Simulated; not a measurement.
Level of theory: DFT PBE, scalar-relativistic, plane waves, PAW. All cells share a 420 eV cutoff and Γ-centred k meshes spaced at most about 0.3 Å⁻¹ (about 0.25 or finer for metals, 2π included). No spin polarisation.

These are static total energies at zero pressure.

Two relaxed structures of ZrSi₄Pd:

A. Space group F-43m (No. 216), cubic, a = 7.130 Å. Around Zr lie 12 Si at 2.96 Å and 4 Pd at 3.09 Å; Si has 6 Si at 2.49–2.55 Å, 3 Pd at 2.95 Å and 3 Zr at 2.96 Å; Pd has 12 Si at 2.95 Å and 4 Zr at 3.09 Å.

B. Space group P6/mmm (No. 191), hexagonal, a = 4.359 Å, c = 5.739 Å. Zr is surrounded by 2 Pd at 2.87 Å and 12 Si at 3.00 Å; around Si lie 4 Si at 2.46–2.52 Å, 3 Pd at 2.80 Å and 3 Zr at 3.00 Å; Pd has 12 Si at 2.80 Å and 2 Zr at 2.87 Å.

Problem. Which is lower in energy, and by how much?

Solution. A is lower, by 21 meV/atom. A has space group F-43m (No. 216), 15.1 Å³/atom and no gap on its mesh; B has space group P6/mmm (No. 191), 15.7 Å³/atom and no gap. Counting Si atoms around Pd and Zr (those within 1.25 times the shortest such distance or 1.15 times the sum of covalent radii; the shortest distance is added where it is long for a bond), A has Zr 12, Pd 12 from 3.0 Å and B has Zr 12, Pd 12. A holds Si–Si bonds in all directions (shortest 2.49 Å); B holds Si–Si nets (shortest 2.46 Å). The denser one is the lower, and pressure would at first widen the difference. Both come from invented guesses. The lowest form computed isn't among them: it has space group P4/mmm (No. 123), 15.5 Å³/atom and lies 194 meV/atom below the best shown.

The k mesh leaves some 4 meV/atom of noise in the energy of each metallic cell. Cells relaxed within their symmetry can be saddle points. Some candidate types were left out of the draw beforehand, so a known form may be missing.
